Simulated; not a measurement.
The calculation used DFT PBE, scalar-relativistic, plane waves, PAW. All cells share a 420 eV cutoff and Γ-centred k meshes spaced at most about 0.3 Å⁻¹ (about 0.25 or finer for metals, 2π included). No spin polarisation.

All energies are static (0 K, no zero-point motion).

Two relaxed structures of ScGa2AsP2:

A.

```yaml
crystal:
  lattice:
    - [4.95073, 0.00000, 0.00000]
    - [0.00000, 4.95073, 0.00000]
    - [0.00000, 0.00000, 5.15007]
  atoms:
    - { symbol: Sc, position: [0.00000, 0.00000, 0.50000] }
    - { symbol: Ga, position: [0.00000, 0.50000, 0.00000] }
    - { symbol: Ga, position: [0.50000, 0.00000, 0.00000] }
    - { symbol: P, position: [0.50000, 0.50000, 0.28601] }
    - { symbol: P, position: [0.50000, 0.50000, 0.71399] }
    - { symbol: As, position: [0.00000, 0.00000, 0.00000] }
```

B.

```yaml
crystal:
  lattice:
    - [5.06003, 0.00000, 0.00000]
    - [0.00000, 5.06003, 0.00000]
    - [0.00000, 0.00000, 5.26599]
  atoms:
    - { symbol: Sc, position: [0.50000, 0.50000, 0.00000] }
    - { symbol: Ga, position: [0.00000, 0.00000, 0.74637] }
    - { symbol: Ga, position: [0.00000, 0.00000, 0.25363] }
    - { symbol: P, position: [0.00000, 0.50000, 0.00000] }
    - { symbol: P, position: [0.50000, 0.00000, 0.00000] }
    - { symbol: As, position: [0.50000, 0.50000, 0.50000] }
```

**Question.** Which arrangement of the elements on these sites is preferred, and by what margin?

**Answer.** B is lower, by 27 meV/atom. The two share one framework of sites and differ in which element sits where. A has space group P4/mmm (No. 123), 21.0 Å³/atom and no gap on its mesh; B has space group P4/mmm (No. 123), 22.5 Å³/atom and no gap. Counting As or P atoms around Ga and Sc (for each partner element, those within 1.25 times its shortest distance or 1.15 times the sum of covalent radii, where it is the nearest in units of that sum or under 1.3; a plus sign parts groups by distance over the sum of covalent radii; the shortest distance is added where it exceeds 1.18 times the sum of covalent radii), A has Sc 2, Ga 2+4 and B has Sc 6, Ga 4 from 2.9 Å. A holds P–P pairs (shortest 2.20 Å); in B the shortest P–P distance is 3.58 Å. The lower one is the more open, so pressure narrows the difference. Even the lower one lies +0.04 eV/atom against the reference forms of the elements (uncorrected), so neither is stable at this level. Both come from invented guesses. The lowest form computed isn't among them: it has space group P-4m2 (No. 115), 18.0 Å³/atom and lies 0.35 eV/atom below the best shown.

For metals, differences of a few meV/atom aren't resolved.
